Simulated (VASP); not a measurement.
# CH₃Cl: molecular dynamics at constant energy

CH₃Cl, molecule in box, 5 atoms in the cell. PBE, molecular dynamics; PAW potentials C, Cl, H (PBE set).

Ensemble: NVE; Starting temperature (K): 1000; Hydrogen mass (amu): natural.

## Input

INCAR:
```
SYSTEM = H3CCl
ALGO = Normal
ANDERSEN_PROB = 0.0
EDIFF = 1E-6
ENCUT = 400
GGA = PE
IBRION = 0
ISIF = 0
ISMEAR = 0
ISYM = 0
LASPH = .TRUE.
LCHARG = .FALSE.
LREAL = Auto
LWAVE = .FALSE.
MDALGO = 1
NCORE = 4
NELM = 60
NELMIN = 4
NSW = 160
POTIM = 0.25
PREC = Normal
RANDOM_SEED = 875689 0 0
SIGMA = 0.05
TEBEG = 1000
```

KPOINTS:
```
k-points
0
Gamma
  1 1 1
```

POSCAR:
```
H3CCl
1.0
   12.0000000000      0.0000000000      0.0000000000
    0.0000000000     11.0000000000      0.0000000000
    0.0000000000      0.0000000000     11.0000000000
C Cl H
1 1 3
Direct
    0.4664500000      0.4889863600      0.5020909100
    0.5989750000      0.4616409100      0.4362909100
    0.4527916700      0.4230409100      0.5742181800
    0.4031916700      0.4792500000      0.4319636400
    0.4653750000      0.5807772700      0.5388000000
```

Commands:
```
cat potpaw_PBE.64/C/POTCAR potpaw_PBE.64/Cl/POTCAR potpaw_PBE.64/H/POTCAR > POTCAR
mpirun -np 4 vasp_gam > vasp.out
```

## Result

- Spread of the conserved energy (meV/atom): 0.14
- Rise of the mean potential energy above the start (meV/atom): 37.8
- Mean temperature (K): 632
- Electronic steps per ionic step after the first: 4.5

Course of the run:

| Time (fs) | Temperature (K) | Potential energy less the first (meV/atom) | Conserved energy less the first (meV/atom) |
|---|---|---|---|
| 0 | 997 | 0.0 | 0.00 |
| 3 | 614 | 39.7 | 0.10 |
| 6 | 396 | 62.2 | 0.10 |
| 9 | 467 | 54.9 | 0.10 |
| 12 | 770 | 23.5 | 0.06 |
| 16 | 785 | 21.9 | 0.03 |
| 18 | 497 | 51.8 | 0.13 |
| 22 | 728 | 27.9 | 0.03 |
| 25 | 508 | 50.7 | 0.13 |
| 28 | 556 | 45.6 | 0.07 |
| 31 | 610 | 40.1 | 0.10 |
| 34 | 819 | 18.4 | 0.03 |
| 37 | 756 | 24.9 | 0.02 |
| 40 | 392 | 62.6 | 0.12 |

The mean temperature lies below the starting 1000 K, since the atoms start on their sites and part of their kinetic energy turns into potential energy.

REPORT:
```
MDALGO =   1
         ANDERSEN_PROB =  0.00000000
               SCALING =       0
                 CNEXP =     9.000   14.000
           RANDOM_SEED =            875689                0                0

   original number of atomic DOF:         12
   number of independent constraints:      0
   number of active DOF:                  12

========================================
         MD step No.       1
========================================

  Atomic velocities initialized by STEP_tb

  >Energies
                    E_tot             E_pot             E_kin               EPS                ES
   e_b>   -0.21900751E+02   -0.22416186E+02    0.51543512E+00    0.00000000E+00    0.00000000E+00

  >Temperature
               T_sim     T_inst
   tmprt>   1000.000    996.890

  >Thermostat, num. of collisions:                0

           RANDOM_SEED =            875689               60                0

[... steps left out ...]

========================================
         MD step No.     160
========================================

  >Energies
                    E_tot             E_pot             E_kin               EPS                ES
   e_b>   -0.21900131E+02   -0.22103011E+02    0.20287990E+00    0.00000000E+00    0.00000000E+00

  >Temperature
               T_sim     T_inst
   tmprt>   1000.000    392.385

  >Thermostat, num. of collisions:                0

           RANDOM_SEED =            875689             4830                0
```

OSZICAR:
```
N       E                     dE             d eps       ncg     rms          rms(c)
DAV:   1     0.150803311042E+03    0.15080E+03   -0.25390E+03    22   0.554E+02
DAV:   2     0.398984427420E+02   -0.11090E+03   -0.10926E+03    33   0.927E+01
DAV:   3    -0.183247962301E+02   -0.58223E+02   -0.58123E+02    28   0.112E+02
DAV:   4    -0.244853677598E+02   -0.61606E+01   -0.61482E+01    28   0.514E+01
DAV:   5    -0.246571026607E+02   -0.17173E+00   -0.17173E+00    30   0.904E+00    0.121E+01
DAV:   6    -0.228253504528E+02    0.18318E+01   -0.49703E+00    33   0.145E+01    0.581E+00
DAV:   7    -0.224778746702E+02    0.34748E+00   -0.84898E-01    44   0.662E+00    0.235E+00
DAV:   8    -0.224077412136E+02    0.70133E-01   -0.13273E-01    33   0.270E+00    0.530E-01
DAV:   9    -0.224038289051E+02    0.39123E-02   -0.72349E-03    36   0.647E-01    0.227E-01
DAV:  10    -0.224039912396E+02   -0.16233E-03   -0.13744E-03    22   0.332E-01    0.125E-01
DAV:  11    -0.224040813984E+02   -0.90159E-04   -0.21912E-03    36   0.338E-01    0.655E-02
DAV:  12    -0.224061999443E+02   -0.21185E-02   -0.71385E-04    25   0.153E-01    0.537E-02
[... left out ...]
    155 T=   625. E= -.21900491E+02 F= -.22223875E+02 E0= -.22223875E+02  EK= 0.32338E+00 SP= 0.00E+00 SK= 0.00E+00
    159 T=   433. E= -.21900179E+02 F= -.22124089E+02 E0= -.22124089E+02  EK= 0.22391E+00 SP= 0.00E+00 SK= 0.00E+00
[... last step whole ...]
       N       E                     dE             d eps       ncg     rms          rms(c)
DAV:   1    -0.221030085897E+02    0.21080E-01   -0.40948E-04    33   0.336E-01    0.456E-03
DAV:   2    -0.221030099411E+02   -0.13514E-05   -0.11116E-05    36   0.288E-02    0.103E-03
DAV:   3    -0.221030102259E+02   -0.28482E-06   -0.50611E-08    36   0.198E-03    0.488E-04
DAV:   4    -0.221030105348E+02   -0.30888E-06   -0.22216E-08    36   0.993E-04
    160 T=   392. E= -.21900131E+02 F= -.22103011E+02 E0= -.22103011E+02  EK= 0.20288E+00 SP= 0.00E+00 SK= 0.00E+00
```

Limits: 40 fs of 5 atoms are too short for converged averages; so short a run can't show a slow drift of the energy.

VASP 6.6.1 took 211 s on 4 cores (Intel Xeon 6975P-C (Granite Rapids)), a shared host.
